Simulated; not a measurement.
Method: DFT PBE, scalar-relativistic, plane waves, PAW. Settings: cutoff 420 eV, Γ-centred meshes spaced at most about 0.3 Å⁻¹, and about 0.25 Å⁻¹ or finer for metals (2π included), Gaussian smearing. No spin polarisation.

Each guess is relaxed in cell and atoms at zero pressure, on a coarse mesh first where it starts far from rest and then on a converged one. The steps can't lower the symmetry of the start, but it can rise. Energies are static (0 K, no zero-point motion).

Two unrelaxed guesses for PdPtS₃:

A.

```cif
data_structure
_symmetry_space_group_name_H-M 'P-6m2'
_symmetry_Int_Tables_number 187
_cell_length_a 4.4262
_cell_length_b 4.4262
_cell_length_c 5.4643
_cell_angle_alpha 90.000
_cell_angle_beta 90.000
_cell_angle_gamma 120.000
_cell_volume 92.71
loop_
_atom_site_label
_atom_site_type_symbol
_atom_site_symmetry_multiplicity
_atom_site_Wyckoff_symbol
_atom_site_fract_x
_atom_site_fract_y
_atom_site_fract_z
_atom_site_occupancy
Pd1 Pd 1 b 0.00000 0.00000 0.50000 1
Pt1 Pt 1 c 0.33333 0.66667 0.00000 1
S1 S 2 i 0.66667 0.33333 0.75525 1
S2 S 1 d 0.33333 0.66667 0.50000 1
```

B.

```cif
data_structure
_symmetry_space_group_name_H-M 'Pm-3m'
_symmetry_Int_Tables_number 221
_cell_length_a 4.7617
_cell_length_b 4.7617
_cell_length_c 4.7617
_cell_angle_alpha 90.000
_cell_angle_beta 90.000
_cell_angle_gamma 90.000
_cell_volume 107.96
loop_
_atom_site_label
_atom_site_type_symbol
_atom_site_symmetry_multiplicity
_atom_site_Wyckoff_symbol
_atom_site_fract_x
_atom_site_fract_y
_atom_site_fract_z
_atom_site_occupancy
Pd1 Pd 1 a 0.00000 0.00000 0.00000 1
Pt1 Pt 1 b 0.50000 0.50000 0.50000 1
S1 S 3 d 0.50000 0.00000 0.00000 1
```

Question: Which guess leads to the lower structure, and by how much?

Answer: A ends lower, by 0.78 eV/atom. A: P-6m2 at 18.5 Å³/atom → P-6m2 at 22.4 Å³/atom; B: Pm-3m at 21.6 Å³/atom → Pm-3m (cubic perovskite type) at 19.8 Å³/atom. Counting S atoms around Pd and Pt (those within 1.25 times the shortest such distance or 1.15 times the sum of covalent radii; the shortest distance is added where it is long for a bond), the end of A has Pd 3, Pt 6 and the end of B has Pd 6, Pt 12 from 3.3 Å. The end of A holds S–S pairs (shortest 2.16 Å); in the end of B the shortest S–S distance is 3.27 Å. End of A. Conventional cell: a = 3.874 Å, c = 8.631 Å. Pd has 3 S at 2.24 Å; Pt has 6 S at 2.48 Å; S on a site of symmetry 3m has 1 S at 2.16 Å and 3 Pt at 2.48 Å; 1 more site not described. End of B. Conventional cell: a = 4.629 Å. Around Pd lie 6 S at 2.31 Å; Pt has 12 S at 3.27 Å; S has 2 Pd at 2.31 Å, 4 Pt at 3.27 Å and 8 S at 3.27 Å.

Ends held by symmetry can be saddle points. Neither end is the lowest form computed: that has space group P-6m2 (No. 187) and lies 95 meV/atom below the better end. Even the lowest of the cells shown lies +0.21 eV/atom against the elements. No dispersion correction is applied, so the spacing and binding between layers, chains or molecules are poorly described (P-6m2), and this can change margins and order among such cells. These runs have no spin–orbit coupling, which can matter for Pt. Some candidate types were left out of the draw beforehand, so a known form may be missing.
